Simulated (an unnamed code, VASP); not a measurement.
# HgS in VASP and in the unnamed code

POSCAR

```
HgS
1.0
    3.6461656500      0.0000000000      0.0000000000
   -1.8230828300      3.1576720800      0.0000000000
    0.0000000000      0.0000000000      5.8649832200
Hg S
1 1
Direct
    0.3333333300      0.6666666700      0.0000000000
    0.6666666700      0.3333333300      0.5000000000
```

File INCAR.step1:

```
SYSTEM = HgS
ALGO = Normal ; EDIFF = 1E-5
ENCUT = 520 ; GGA = PE
ISIF = 2 ; ISMEAR = -1
LASPH = .TRUE. ; LCHARG = .FALSE.
LREAL = .FALSE. ; LWAVE = .TRUE.
NELM = 100 ; PREC = Accurate
SIGMA = 0.05
```

INCAR.step2

```
SYSTEM = HgS
AEXX = 0.25 ; ALGO = Normal
EDIFF = 1E-6 ; ENCUT = 520
GGA = PS ; HFRCUT = -1
ISIF = 2 ; ISMEAR = -1
ISTART = 1 ; LASPH = .TRUE.
LCHARG = .FALSE. ; LHFCALC = .TRUE.
LREAL = .FALSE. ; LWAVE = .FALSE.
NELM = 100 ; PREC = Accurate
PRECFOCK = Fast ; SIGMA = 0.05
```

Contents of KPOINTS:

```
k-points
0
G
  4 4 3
  0 0 0
```

The input KPOINTS_OPT:

```
path GMKGALHA,LM,KH
12
line-mode
reciprocal
 0.0000000000  0.0000000000  0.0000000000  G
 0.5000000000  0.0000000000  0.0000000000  M

 0.5000000000  0.0000000000  0.0000000000  M
 0.3333333333  0.3333333333  0.0000000000  K

 0.3333333333  0.3333333333  0.0000000000  K
 0.0000000000  0.0000000000  0.0000000000  G

 0.0000000000  0.0000000000  0.0000000000  G
 0.0000000000  0.0000000000  0.5000000000  A

 0.0000000000  0.0000000000  0.5000000000  A
 0.5000000000  0.0000000000  0.5000000000  L

 0.5000000000  0.0000000000  0.5000000000  L
 0.3333333333  0.3333333333  0.5000000000  H

 0.3333333333  0.3333333333  0.5000000000  H
 0.0000000000  0.0000000000  0.5000000000  A

 0.5000000000  0.0000000000  0.5000000000  L
 0.5000000000  0.0000000000  0.0000000000  M

 0.3333333333  0.3333333333  0.0000000000  K
 0.3333333333  0.3333333333  0.5000000000  H
```

input.yaml

```yaml
crystal:
  lattice:
    - [3.64616565, 0.0, 0.0]
    - [-1.82308283, 3.15767208, 0.0]
    - [0.0, 0.0, 5.86498322]
  atoms:
    - { symbol: Hg, position: [0.33333333, 0.66666667, 0.0] }
    - { symbol: S, position: [0.66666667, 0.33333333, 0.5] }
hamiltonian:
  xc: { exchange: pbesol, correlation: pbesol, exx: { coeff: 0.25 } }
  pseudopotentials: { kind: paw }
kpoints:
  mp_grid: { grid: [4, 4, 3] }
scf:
  occupations: { method: fermi_dirac, width: 0.05 }
output:
  forces: true
  stress: true
  eigenvalues: true
```

The cell was built by a generator and needn't be a form met in nature.

Alike in both runs: functional PBEsol0; k mesh 4 × 4 × 3; occupations fermi-dirac, width 0.05 eV; no spin polarisation.

```csv
,VASP,unnamed code
version,VASP 6.6.1,unnamed code
potentials or method,"VASP PAW PBE potentials, release 64 (Hg, S)",unnamed-code PAW
plane-wave cutoff (eV),520,420
valence electrons in the cell,18,26
task,band structure,single point
```

|  | VASP | unnamed code | unnamed code less VASP |
| --- | --- | --- | --- |
| gap on the k mesh at the Fermi level (eV) | none | none | - |
| pressure (GPa) | -9.8 | -9.4 | +0.44 |
| largest component of the traceless stress (GPa) | 1.32 | 1.64 | +0.316 |

A gap of «none» marks a metal or a gap that the smearing closes. The two sets of potentials don't hold the same shells in valence.

Caveats: the k mesh is coarse (spacing up to 0.50 Å⁻¹), so the values aren't converged, least of all with exact exchange; the PAW data sets were made with another functional, which shifts forces and pressure a little (VASP); spin-orbit coupling is left out, which moves the levels of the heavy elements (VASP); the PAW data sets come from PBE, with cores solved anew for the run's functional, which leaves a small shift of forces and pressure (unnamed code); the thresholds are loose for stress (unnamed code).

Time and hardware:

- unnamed code: 10 s of wall time on 1 NVIDIA H100 GPU, with 2 threads of an AMD EPYC 7R13 (Zen 3).

Each run was timed once on a shared host, so it is rough. A time includes anything else that the run computed. The unnamed code was a development build. These times show the scale of the cost.
